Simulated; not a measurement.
Structures of KPdS: which is lowest?

Plane-wave DFT with scalar-relativistic PAW potentials, cutoff 420 eV, Γ-centred meshes chosen by cell and gap, Gaussian smearing with energies taken to zero width. Every cell was relaxed (cell and atoms) in a run of its own, within the symmetry of its start. Functional: PBE.

Relaxed structures (starts from databases or built by putting these elements on another compound's sites):
A. P4/nmm, 6 atoms in the computed cell, a = 4.297 Å, c = 7.434 Å; sites (symmetry × multiplicity) K 4mm × 2, Pd -4m2 × 2, S 4mm × 2; start: built
B. P4/nmm, 6 atoms in the computed cell, a = 3.656 Å, c = 10.900 Å; sites (symmetry × multiplicity) K 4mm × 2, Pd 4mm × 2, S -4m2 × 2; start: built

Task: Rank them by energy. Could pressure change the order?

Result:
| structure | group | E − E(lowest) (meV/atom) | V (Å³/atom) | gap on mesh (eV) |
| --- | --- | --- | --- | --- |
| A | P4/nmm | 0.0 | 22.88 | 0.00 |
| B | P4/nmm | 355 | 24.28 | 0.00 |

A is lowest, 355 meV/atom under B. The lowest is also the densest of these, so pressure wouldn't bring one of the others in at first order. Other structures may lie lower than all of these, and vibrations aren't counted.

Time and hardware: of two timed runs behind this (PBE cell relaxation; inputs of 6 atoms), the shorter took 49 s of wall time and the longer 74 s, on one thread of Arm Neoverse V2. The hosts were shared, so the times are rough. The program was a development build.
